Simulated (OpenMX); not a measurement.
Runs of OpenMX 3.8.5 on CuO. Symmetry: Cm, No. 8, monoclinic system. Conventional cell: a = 5.701 Å, b = 3.291 Å, c = 3.291 Å, α = 90.00°, β = 125.26°, γ = 90.00°. Cu (site symmetry m) has 4 O at 1.97 to 2.06 Å as nearest neighbours. O (site symmetry m) is surrounded by 4 Cu at 1.97 to 2.06 Å. The cell comes from a database or a generator and needn't be the stable form of this composition.

```csv
cell,gap on the mesh (eV),largest force (eV/Å)
"atom 1 moved by [0.0, 0.0354, 0.0354] A",none,0.18
"atom 1 moved by [0.0, -0.0354, -0.0354] A",none,(a)
"atom 2 moved by [0.0, 0.0354, 0.0354] A",none,0.16
"atom 2 moved by [0.0, -0.0354, -0.0354] A",none,0.18
```

Alike in all rows: task single point; level PBE; potentials or basis OpenMX 2013 PBE set, Cu6.0H-s3p2d2, O6.0-s2p2d1, grid cutoff 700 Ry; no spin polarisation; k mesh 7 × 7 × 7; smearing fermi-dirac 0.05 eV.

**Question.** Fill in the values left out.

**Answer.** (a) 0.15.

Caveats: the basis of atomic orbitals isn't converged, which shifts pressures, moduli and gaps; an odd number of electrons without spin polarisation forces a metal; a magnetic or distorted state may lie lower; the run has no spin polarisation; semilocal functionals often make such compounds metallic where correlation or magnetic order opens a gap, which also shifts bond lengths.

A k mesh can miss the band edges.

A gap of «none» marks a metal or a gap under the smearing width.

Not every run made on this cell is shown here.

Run times: 4 timed runs behind this (PBE single point; inputs of 2 atoms) took 1.8 to 1.9 min of wall time each, on one thread of Arm Neoverse N1. Launch command: `openmx CuO.dat -nt 1 > CuO.std`. The hosts were shared with other jobs, which can slow a run.
